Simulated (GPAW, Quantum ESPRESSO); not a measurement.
# B K ELNES/XANES of BN (P6_3/mmc) from DFT, part 4 of 6

Aim: the B K edge of BN (P6_3/mmc) by two routes, a Lanczos recursion (XSpectra) and a sum over empty bands (GPAW), to see which features are robust.

Quantum ESPRESSO 7.5 and GPAW 26.7.0; core-hole supercells, plane-wave PAW LDA.

So far. Step 8 (Spectrum with FCH, B atom 3 (Quantum ESPRESSO)): The hole costs E(hole) − E(ground) = 186.24 eV, and the lowest empty level of the hole cell lies at 5.96 eV, which puts the zero at 192.20 eV. One term is added: -5.56 eV, since the hole is spin-paired here and a spin-polarised one costs that much less in the free atom (computed apart). The photon energy is then 186.64 eV.

The database entry behind the starting cell differs from later determinations by our own check (about 0.3 % short, minor phase), so it need not match the best structure at ambient conditions.

**12. The field without a hole (GPAW)**

Level of this step: plane-wave PAW DFT, LDA, self-consistent field (GPAW).

The second program starts from its own ground state, on the same cell and functional.

scf.py

```python
import numpy as np
from ase import Atoms
from ase.parallel import parprint, paropen
from gpaw import GPAW, PW, FermiDirac, Mixer, MixerDif, setup_paths
from gpaw.test import gen
setup_paths.insert(0, '.')
gen('B', name='nch1s', xcname='LDA', corehole=(1, 0, 0), write_xml=True)
from gpaw.mpi import world
world.barrier()

atoms = Atoms('N2B2',
    cell=[[2.49824, 0, 0],
     [-1.24912, 2.1635393, 0],
     [0, 0, 6.6357]],
    scaled_positions=[[0.66666667, 0.33333333, 0.25],
     [0.33333333, 0.66666667, 0.75],
     [0.66666667, 0.33333333, 0.75],
     [0.33333333, 0.66666667, 0.25]],
    pbc=True)
atoms.calc = calc = GPAW(legacy_gpaw=True, mode=PW(500, force_complex_dtype=True), xc='LDA', setups={2: 'nch1s'},
    kpts={'size': (11, 11, 4), 'gamma': True}, occupations=FermiDirac(0.05),
    charge=0, mixer=Mixer(0.1, 5, 50), maxiter=150,
    convergence={'density': 0.0001, 'eigenstates': 1e-6}, txt='scf.txt')
energy = atoms.get_potential_energy() + calc.get_reference_energy()
ef = calc.get_fermi_level()
out = dict(energy=energy, fermi=ef, forces=atoms.get_forces().tolist())
parprint(f'all-electron energy {energy:.4f} eV, Fermi level {ef:.4f} eV')
ev = np.array([[calc.get_eigenvalues(k, s) for k in range(len(calc.get_ibz_k_points()))] for s in range(calc.get_number_of_spins())])
out['homo'], out['lumo'], out['counts'] = ev[ev < ef].max(), ev[ev > ef].min(), sorted(set((ev < ef).sum((0, 2)).tolist()))
out['filled'] = (ev[:, 0] < ef).sum(1).tolist()
import json
with paropen('out.json', 'w') as f:
    json.dump(out, f)
```

On the command line:

```sh
$ OMP_NUM_THREADS=1 mpirun -n 4 gpaw python scf.py
```

Numbers of over 12 decimals in the logs are rounded to 6 here.

The program printed:

```text
Input parameters:
  convergence: {density: 0.0001,
                eigenstates: 1e-06}
  kpts: {gamma: True,
         size: (11, 11, 4)}
  maxiter: 150
  mixer: {backend: pulay,
          beta: 0.1,
          method: separate,
          nmaxold: 5,
          weight: 50}
  mode: {ecut: 500.0,
         force_complex_dtype: True,
         name: pw}
  occupations: {fixmagmom: False,
                name: fermi-dirac,
[...]
--------------------------------
2s(2) :    -0.344821     1.005361
*s    :     0.655179
2p(1) :    -0.136481     0.982498
*p    :     0.863519
*d    :     0.000000
--------------------------------

Diagonalizing with gridspacing h=0.050

state   all-electron     PAW
-------------------------------
2s:      -0.344821    -0.345234
2p:      -0.136481    -0.136840
*d:                    0.041809
*f:                    0.072211
-------------------------------
all-electron energy -4304.3594 eV, Fermi level 4.9708 eV
[key lines of the parts left out:]
Converged after 11 iterations.
Dipole moment: (-0.000000, 0.000000, 0.000000) |e|*Ang
Free energy:    -37.381965
Fermi level: 4.97084
```

The mesh shows a gap of 4.13 eV, so the hole is first treated in a charged cell, without the excited electron.

**13. Spectrum without a core hole, B atom 3 (GPAW)**

Without a hole the spectrum is the empty density of states of the right symmetry on the absorber, weighted by matrix elements. It needs only the small cell and serves as the baseline. The data set with a hole of occupation 0 only carries the core orbital.

xas.py

```python
import numpy as np
from ase import Atoms
from ase.parallel import parprint, paropen
from gpaw import GPAW, PW, FermiDirac, Mixer, MixerDif, setup_paths
from gpaw.test import gen
setup_paths.insert(0, '.')
gen('B', name='nch1s', xcname='LDA', corehole=(1, 0, 0), write_xml=True)
from gpaw.mpi import world
world.barrier()

atoms = Atoms('N2B2',
    cell=[[2.49824, 0, 0],
     [-1.24912, 2.1635393, 0],
     [0, 0, 6.6357]],
    scaled_positions=[[0.66666667, 0.33333333, 0.25],
     [0.33333333, 0.66666667, 0.75],
     [0.66666667, 0.33333333, 0.75],
     [0.33333333, 0.66666667, 0.25]],
    pbc=True)
atoms.calc = calc = GPAW(legacy_gpaw=True, mode=PW(500, force_complex_dtype=True), xc='LDA', setups={2: 'nch1s'},
    kpts={'size': (11, 11, 4), 'gamma': True}, occupations=FermiDirac(0.02),
    charge=0, mixer=Mixer(0.1, 5, 50), maxiter=150,
    convergence={'density': 0.0001, 'eigenstates': 1e-6}, txt='scf.txt')
energy = atoms.get_potential_energy() + calc.get_reference_energy()
ef = calc.get_fermi_level()
out = dict(energy=energy, fermi=ef, forces=atoms.get_forces().tolist())
parprint(f'all-electron energy {energy:.4f} eV, Fermi level {ef:.4f} eV')
ev = np.array([[calc.get_eigenvalues(k, s) for k in range(len(calc.get_ibz_k_points()))] for s in range(calc.get_number_of_spins())])
out['homo'], out['lumo'], out['counts'] = ev[ev < ef].max(), ev[ev > ef].min(), sorted(set((ev < ef).sum((0, 2)).tolist()))
out['filled'] = (ev[:, 0] < ef).sum(1).tolist()

from ase.units import Ha
from gpaw.xas import dipole_matrix_elements
nb = int(calc.get_number_of_electrons() / 2) + 25
top = nb
nscf = calc.fixed_density(kpts={'size': (10, 10, 4), 'gamma': True},
    convergence={'eigenstates': 1.0}, txt='nscf.txt')
nscf.diagonalize_full_hamiltonian(nbands=nb)
cell = atoms.cell.array
ops = [cell.T @ U.T @ np.linalg.inv(cell.T) for U in nscf.wfs.kd.symmetry.op_scc]
filled = [8]  # bands filled in the ground state, by spin
E = np.arange(-25, 34, 0.1)
fwhm = np.interp(E, [4, 25], [0.9, 3.5])
Y, X, zero, highest = 0, 0, 1e9, 1e9
for spin in range(nscf.get_number_of_spins()):
    wfs = nscf.wfs
    mine = wfs.bd.get_slice()  # this rank's bands
    A = dipole_matrix_elements(wfs.setups[2])
    eps = np.zeros((wfs.kd.nibzkpts, nb))
    d = np.zeros((3, A.shape[1], wfs.kd.nibzkpts, nb), complex)
    for kpt in wfs.kpt_u:
        if kpt.s == spin and 2 in kpt.P_ani:
            eps[kpt.k, mine] = kpt.eps_n * Ha
            d[:, :, kpt.k, mine] = (kpt.weight * wfs.nspins / 2) ** 0.5 * np.inner(A, kpt.P_ani[2])
    world.sum(eps)
    world.sum(d)
    T = np.einsum('amkn,bmkn->abkn', d, d.conj()).real
    T = sum(np.einsum('ai,ijkn,bj->abkn', R, T, R) for R in ops) / len(ops)
    empty = np.ones_like(eps, bool) & (np.arange(nb) >= filled[spin])
    zero, highest = min(zero, eps[empty].min()), min(highest, eps[:, top - 1].min())
    lines = [(eps, T, empty)] if spin == 0 else lines + [(eps, T, empty)]
for eps, T, empty in lines:
    f = np.einsum('aakn->akn', T).reshape(3, -1)
    x = eps.ravel() - zero
    w = np.interp(x, E, fwhm) / 2.35482
    g = np.exp(-0.5 * ((E[:, None] - x) / w) ** 2) / (w * (2 * np.pi) ** 0.5)
    Y = Y + (f * empty.ravel()) @ g.T
    X = X + (f * ~empty.ravel()) @ g.T
out.update(E=E.round(2).tolist(), xas=Y.tolist(), xes=X.tolist(), zero=zero, valid=highest - zero, nk=len(eps), nb=nb)
for i in range(0, len(E), 10):
    parprint(f'{E[i]:7.2f}', *(f'{v:10.3e}' for v in Y[:, i]))
import json
with paropen('out.json', 'w') as f:
    json.dump(out, f)
```

On the command line:

```sh
$ OMP_NUM_THREADS=1 mpirun -n 4 gpaw python xas.py
```

The program printed:

```text
Input parameters:
  convergence: {density: 0.0001,
                eigenstates: 1e-06}
  kpts: {gamma: True,
         size: (11, 11, 4)}
  maxiter: 150
  mixer: {backend: pulay,
          beta: 0.1,
          method: separate,
          nmaxold: 5,
          weight: 50}
  mode: {ecut: 500.0,
         force_complex_dtype: True,
         name: pw}
  occupations: {fixmagmom: False,
                name: fermi-dirac,
[...]
*p    :     0.863519
*d    :     0.000000
--------------------------------

Diagonalizing with gridspacing h=0.050

state   all-electron     PAW
-------------------------------
2s:      -0.344821    -0.345234
2p:      -0.136481    -0.136840
*d:                    0.041809
*f:                    0.072211
-------------------------------
all-electron energy -4304.3594 eV, Fermi level 4.4708 eV
[...]
32.00  1.237e-04  1.237e-04  5.430e-04
  33.00  1.116e-04  1.116e-04  4.158e-04
[key lines of the parts left out:]
Converged after 11 iterations.
Dipole moment: (-0.000000, 0.000000, 0.000000) |e|*Ang
Free energy:    -37.381965
Fermi level: 4.47084
```

The B K spectrum, B atom 3, no core hole (energy from the lowest empty level; intensity scaled to a mean of 1 over the first 20 eV; polarised curves are means over the symmetry-equivalent atoms):

```tsv
E (eV)	isotropic	ε ⊥ c	ε ∥ c
-2.0	0.00	0.00	0.00
-1.5	0.00	0.00	0.00
-1.0	0.00	0.00	0.01
-0.5	0.06	0.00	0.17
0.0	0.46	0.00	1.39
0.5	1.20	0.00	3.61
1.0	1.43	0.00	4.29
1.5	1.20	0.00	3.60
2.0	0.81	0.00	2.42
2.5	0.68	0.01	2.03
3.0	0.61	0.01	1.82
3.5	0.39	0.02	1.14
4.0	0.26	0.02	0.75
4.5	0.33	0.04	0.92
5.0	0.41	0.08	1.06
5.5	0.42	0.21	0.85
6.0	0.61	0.50	0.83
6.5	1.06	1.02	1.14
7.0	1.56	1.73	1.20
7.5	1.83	2.13	1.23
8.0	1.75	1.92	1.40
8.5	1.46	1.46	1.47
9.0	1.16	1.07	1.33
9.5	0.98	0.91	1.12
10.0	1.01	1.00	1.02
10.5	1.18	1.20	1.12
11.0	1.30	1.30	1.31
11.5	1.27	1.21	1.39
12.0	1.18	1.12	1.29
12.5	1.13	1.17	1.05
13.0	1.15	1.31	0.84
13.5	1.16	1.38	0.72
14.0	1.12	1.34	0.69
14.5	1.06	1.26	0.67
15.0	1.06	1.27	0.63
15.5	1.11	1.37	0.60
16.0	1.19	1.49	0.59
16.5	1.22	1.54	0.57
17.0	1.15	1.45	0.56
17.5	1.01	1.24	0.55
18.0	0.85	1.00	0.54
18.5	0.71	0.80	0.53
19.0	0.63	0.69	0.52
19.5	0.62	0.68	0.51
20.0	0.68	0.77	0.50
20.5	0.80	0.95	0.50
21.0	0.97	1.20	0.50
21.5	1.18	1.51	0.51
22.0	1.39	1.82	0.52
22.5	1.57	2.09	0.54
23.0	1.69	2.26	0.54
23.5	1.71	2.29	0.54
24.0	1.64	2.20	0.52
24.5	1.51	2.00	0.51
25.0	1.33	1.75	0.50
25.5	1.14	1.47	0.50
26.0	0.97	1.19	0.51
26.5	0.81	0.95	0.54
27.0	0.69	0.73	0.60
27.5	0.60	0.56	0.67
28.0	0.54	0.43	0.75
28.5	0.51	0.34	0.83
29.0	0.50	0.29	0.92
29.5	0.50	0.26	0.99
```

Main maxima below 24 eV (height): 1.0 eV (1.43), 7.6 eV (1.84), 11.1 eV (1.31), 13.4 eV (1.16), 16.4 eV (1.22) and 23.4 eV (1.71). A K edge sees empty p states; at this planar three-fold site the curve for the electric vector normal to the plane peaks at 1.0 eV, where it is mainly π* that absorbs: that direction carries over 70 % of the weight there.

The same matrix elements for filled bands give the B K emission of B atom 3 (ground-state approximation; energy from the lowest empty level, largest value 1):

```tsv
E (eV)	emission
-24.00	0.00
-23.25	0.00
-22.50	0.00
-21.75	0.01
-21.00	0.04
-20.25	0.09
-19.50	0.19
-18.75	0.37
-18.00	0.22
-17.25	0.01
-16.50	0.00
-15.75	0.00
-15.00	0.00
-14.25	0.00
-13.50	0.01
-12.75	0.18
-12.00	0.34
-11.25	0.22
-10.50	0.26
-9.75	0.47
-9.00	0.68
-8.25	1.00
-7.50	0.88
-6.75	0.58
-6.00	0.52
-5.25	0.28
-4.50	0.09
-3.75	0.01
-3.00	0.00
-2.25	0.00
-1.50	0.00
-0.75	0.00
0.00	0.00
0.75	0.00
1.50	0.00
2.25	0.00
3.00	0.00
```

Emission maxima: -18.6 eV (0.40), -12.0 eV (0.34) and -8.2 eV (1.00).

**14. Supercell without a hole, the energy reference (GPAW)**

Total energies of two programs can't be mixed, so the cell and mesh of GPAW's hole run get a reference energy of their own.

Edit scf.py of step 12 so:

```diff
@@ -10,13 +10,25 @@
 
-atoms = Atoms('N2B2',
-    cell=[[2.49824, 0, 0],
-     [-1.24912, 2.1635393, 0],
+atoms = Atoms('N8B8',
+    cell=[[4.99648, 0, 0],
+     [-2.49824, 4.32707861, 0],
      [0, 0, 6.6357]],
-    scaled_positions=[[0.66666667, 0.33333333, 0.25],
+    scaled_positions=[[0.33333333, 0.16666667, 0.25],
+     [0.33333333, 0.66666667, 0.25],
+     [0.83333333, 0.16666667, 0.25],
+     [0.83333333, 0.66666667, 0.25],
+     [0.16666667, 0.33333333, 0.75],
+     [0.16666667, 0.83333333, 0.75],
+     [0.66666667, 0.33333333, 0.75],
+     [0.66666667, 0.83333333, 0.75],
+     [0.33333333, 0.16666667, 0.75],
      [0.33333333, 0.66666667, 0.75],
-     [0.66666667, 0.33333333, 0.75],
-     [0.33333333, 0.66666667, 0.25]],
+     [0.83333333, 0.16666667, 0.75],
+     [0.83333333, 0.66666667, 0.75],
+     [0.16666667, 0.33333333, 0.25],
+     [0.16666667, 0.83333333, 0.25],
+     [0.66666667, 0.33333333, 0.25],
+     [0.66666667, 0.83333333, 0.25]],
     pbc=True)
-atoms.calc = calc = GPAW(legacy_gpaw=True, mode=PW(500, force_complex_dtype=True), xc='LDA', setups={2: 'nch1s'},
-    kpts={'size': (11, 11, 4), 'gamma': True}, occupations=FermiDirac(0.05),
+atoms.calc = calc = GPAW(legacy_gpaw=True, mode=PW(500, force_complex_dtype=True), xc='LDA', setups={8: 'nch1s'},
+    kpts={'size': (4, 4, 3), 'gamma': True}, occupations=FermiDirac(0.02),
     charge=0, mixer=Mixer(0.1, 5, 50), maxiter=150,
```

On the command line:

```sh
$ OMP_NUM_THREADS=1 mpirun -n 4 gpaw python scf.py
```

The program printed:

```text
Input parameters:
  convergence: {density: 0.0001,
                eigenstates: 1e-06}
  kpts: {gamma: True,
         size: (4, 4, 3)}
  maxiter: 150
  mixer: {backend: pulay,
          beta: 0.1,
          method: separate,
          nmaxold: 5,
          weight: 50}
  mode: {ecut: 500.0,
         force_complex_dtype: True,
         name: pw}
  occupations: {fixmagmom: False,
                name: fermi-dirac,
[...]
--------------------------------
2s(2) :    -0.344821     1.005361
*s    :     0.655179
2p(1) :    -0.136481     0.982498
*p    :     0.863519
*d    :     0.000000
--------------------------------

Diagonalizing with gridspacing h=0.050

state   all-electron     PAW
-------------------------------
2s:      -0.344821    -0.345234
2p:      -0.136481    -0.136840
*d:                    0.041809
*f:                    0.072211
-------------------------------
all-electron energy -17217.4498 eV, Fermi level 4.4283 eV
[key lines of the parts left out:]
Converged after 15 iterations.
Dipole moment: (0.000000, -0.000000, 0.000000) |e|*Ang
Free energy:   -149.539965
Fermi level: 4.42828
```

Reference energy: -17217.450 eV with the cores included.

[end of part 4 of 6]

[Banner, clock and machine lines of the logs are left out without a mark of their own.]

[Logs are printed without paths, hosts, clocks, repeated set-up lines and the standing remarks that a program may print on its own settings, such as how far it seeks lower states.]

[Hosts, paths, dates, database ids (printed as entryN), source tags and the programs' standing remarks are cut or masked in the printed files.]

[Lists of maxima count a maximum above −3 eV only where it reaches 4 % of the highest in the window and stands out from its surroundings by 2 % of it (1.5 % where it reaches 55 %); shoulders and weaker maxima are passed over, and of the rest the first, up to two pre-edge ones and the few strongest are named.]
